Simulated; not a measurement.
Theory: DFT PBE, scalar-relativistic, plane waves, PAW. Cutoff 420 eV, Γ-centred meshes of about 0.25 Å⁻¹ or finer for metals and 0.3 Å⁻¹ for insulators (2π included), Gaussian smearing. No spin polarisation.

These relaxed cells of NaCa4Lu3 both derive from the fcc lattice, more or less distorted, and differ in how Na, Ca and Lu are arranged on its sites.

Cell 1.

Space group P4/mmm (No. 123). a = 3.607 Å, b = 3.607 Å, c = 22.002 Å, α = 90.00°, β = 90.00°, γ = 90.00°
| atom | site | symmetry | x | y | z |
| --- | --- | --- | --- | --- | --- |
| Na | 1c | 4/mmm | 0.5000 | 0.5000 | 0.0000 |
| Ca | 2g | 4mm | 0.0000 | 0.0000 | 0.8659 |
| Ca | 2g | 4mm | 0.0000 | 0.0000 | 0.3773 |
| Lu | 2h | 4mm | 0.5000 | 0.5000 | 0.2542 |
| Lu | 1d | 4/mmm | 0.5000 | 0.5000 | 0.5000 |

Cell 2.

Space group R-3m:H (No. 166). a = 7.357 Å, b = 7.357 Å, c = 18.247 Å, α = 90.00°, β = 90.00°, γ = 120.00°
| atom | site | symmetry | x | y | z |
| --- | --- | --- | --- | --- | --- |
| Na | 3a | -3m | 0.0000 | 0.0000 | 0.0000 |
| Ca | 9d | .2/m | 0.1667 | 0.3333 | 0.8333 |
| Ca | 3b | -3m | 0.6667 | 0.3333 | 0.8333 |
| Lu | 9e | .2/m | 0.5000 | 0.0000 | 0.0000 |

Problem. Which ordering is lower in energy, and by how much?

Solution. Cell 1 (P4/mmm) is lower; cell 2 (R-3m) lies 61 meV/atom higher. Cell 1, 35.8 Å³/atom, no gap on its mesh: around Na lie 4 Na at 3.61 Å and 8 Ca at 3.90 Å; Ca on its first site is surrounded by 4 Ca at 3.61 Å, 4 Lu at 3.67 Å and 4 Na at 3.90 Å; around Ca on its second site lie 4 Ca at 3.61 Å and 8 Lu at 3.71–3.72 Å; Lu on a site of symmetry 4mm is surrounded by 4 Lu at 3.61 Å and 8 Ca at 3.67–3.72 Å; 1 more site not described. Cell 2, 35.6 Å³/atom, no gap on its mesh: Na has 6 Lu at 3.68 Å and 6 Ca at 3.71 Å; Ca on a site of symmetry 2/m has 6 Ca at 3.68 Å, 2 Na at 3.71 Å and 4 Lu at 3.71 Å; around Ca on a site of symmetry -3m lie 6 Ca at 3.68 Å and 6 Lu at 3.71 Å; Lu is surrounded by 4 Lu at 3.68 Å, 2 Na at 3.68 Å and 6 Ca at 3.71 Å.

A magnetic state wasn't ruled out in cells without spin, among them P4/mmm, R-3m. With atoms moved at random, cell 1 came back. Cell 2 had no clear such test and can be a saddle point. Other orderings may lie lower.

Wall time of the runs, where recorded: PBE phonon run, 9.6 min on 3 threads; PBE cell relaxation (2 runs, 8 atoms), 3.6 to 18 min each on one thread. They ran on Arm Neoverse V2. Launch command of the longest: `dft run input.yaml --threads 1 --pin off --max-ram 2560MiB --backend cpu --events-out ev --progress --plain --runs-dir out`. This isn't a like-for-like benchmark. The hosts were shared with other jobs. The program was a development build.
